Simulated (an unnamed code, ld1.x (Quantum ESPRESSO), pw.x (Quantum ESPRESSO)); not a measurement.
# Sr: does the PAW potential hold in the solid?

- Element: Sr (Z = 38)
- Generator: ld1.x (Quantum ESPRESSO) 7.5
- Type: PAW
- Functional: PBE
- Relativity: scalar-relativistic
- Frozen core: [Ar] 3d10
- Valence charge: 10
- Reference configuration: 4s2 4p6 4d0 5s1.75 5p0 (charge +0.25)
- Partial waves: 4s (bound): rcut 2.00, rcutus 2.75 bohr; 5s (bound): rcut 2.00, rcutus 2.75 bohr; 4p (bound): rcut 2.10, rcutus 2.90 bohr; 5p (bound, empty): rcut 2.10, rcutus 2.90 bohr; 4d (bound, empty): rcut 3.30, rcutus 4.00 bohr; 4d channel at 0.9 Ry: rcut 3.30, rcutus 4.00 bohr
- Local potential: all-electron potential smoothed inside 3.75 bohr (lloc = -1)
- Core correction: none
- Augmentation charge: BESSEL, radius 1.65 bohr

Atomic tests: cutoffs needed: 12 Ry and 18 Ry (the cutoffs (Ry, on a coarse ladder) from which the occupation-weighted sum of valence levels, in a spherical-Bessel basis at the reference potential, stays within 10 and 1 mRy of its value at 400 Ry); ghost test: no extra level below or beside the all-electron valence levels (s, p, d, f tested) (spherical-Bessel basis up to 400 Ry, 20 bohr box); configuration tests: test run stopped at test 5 of 7 (negative rho), 3 before it not solved.

Crystal test: bcc Sr in pw.x 7.5, no spin, 10³ k-points, Fermi–Dirac smearing 0.01 Ry, cutoffs 40/320 Ry. The lattice is a test structure that the element need not adopt, and mesh and smearing are coarse.

pw.x input:

```
&control
  calculation='scf', prefix='x', pseudo_dir='./', outdir='./tmp', tstress=.true., disk_io='none'
/
&system
  ibrav=0, nat=1, ntyp=1, ecutwfc=40, ecutrho=320, nbnd=12,
  occupations='smearing', smearing='fd', degauss=0.01
/
&electrons
  conv_thr=1e-09, mixing_beta=0.4, electron_maxstep=70
/
ATOMIC_SPECIES
Sr 1.0 Sr.UPF
CELL_PARAMETERS angstrom
  -2.38968373 2.38968373 2.38968373
  2.38968373 -2.38968373 2.38968373
  2.38968373 2.38968373 -2.38968373
ATOMIC_POSITIONS crystal
Sr 0.0000 0.0000 0.0000
K_POINTS automatic
10 10 10 0 0 0
```

```bash
pw.x < Sr.scf.in > Sr.scf.out
```

Question: How does the run end?

Answer: It converges; the pressure is 0.17 GPa against 0.01 GPa from all-electron LAPW. Atomic configuration tests: test run stopped at test 5 of 7 (negative rho), 3 before it not solved. The log shows:

```
     number of electrons       =        10.00
     number of Kohn-Sham states=           12
     kinetic-energy cutoff     =      40.0000  Ry
     charge density cutoff     =     320.0000  Ry
     scf convergence threshold =      1.0E-09
     Exchange-correlation= SLA  PW   PBX  PBC
     number of k points=    47  Fermi-Dirac smearing, width (Ry)=  0.0100
     iteration #  1     ecut=    40.00 Ry     beta= 0.40
     total energy              =    -260.25443203 Ry
     estimated scf accuracy    <       0.07902517 Ry
     iteration #  2     ecut=    40.00 Ry     beta= 0.40
     total energy              =    -260.24637840 Ry
     estimated scf accuracy    <       0.01797386 Ry
     iteration #  3     ecut=    40.00 Ry     beta= 0.40
     total energy              =    -260.24963425 Ry
     estimated scf accuracy    <       0.00100412 Ry
     iteration #  4     ecut=    40.00 Ry     beta= 0.40
     total energy              =    -260.25112102 Ry
     estimated scf accuracy    <       0.00215702 Ry
     [... 15 iterations left out ...]
     iteration # 20     ecut=    40.00 Ry     beta= 0.40
     total energy              =    -260.25159749 Ry
     estimated scf accuracy    <       0.00000001 Ry
     iteration # 21     ecut=    40.00 Ry     beta= 0.40
     c_bands:  1 eigenvalues not converged
     total energy              =    -260.25159749 Ry
     estimated scf accuracy    <       0.00000004 Ry
     iteration # 22     ecut=    40.00 Ry     beta= 0.40
     total energy              =    -260.25159749 Ry
     estimated scf accuracy    <       0.00000002 Ry
     iteration # 23     ecut=    40.00 Ry     beta= 0.40
     the Fermi energy is     4.7055 ev
!    total energy              =    -260.25159750 Ry
     estimated scf accuracy    <          7.2E-10 Ry
     smearing contrib. (-TS)   =      -0.00603485 Ry
     convergence has been achieved in  23 iterations
          total   stress  (Ry/bohr**3)                   (kbar)     P=        1.67
     Message from routine punch:
     Nothing written, as per user request (disk_io='none')
```

Run time: one of the runs behind this took 2.3 s of wall time on one thread of Arm Neoverse V2. The machine was shared with other jobs.
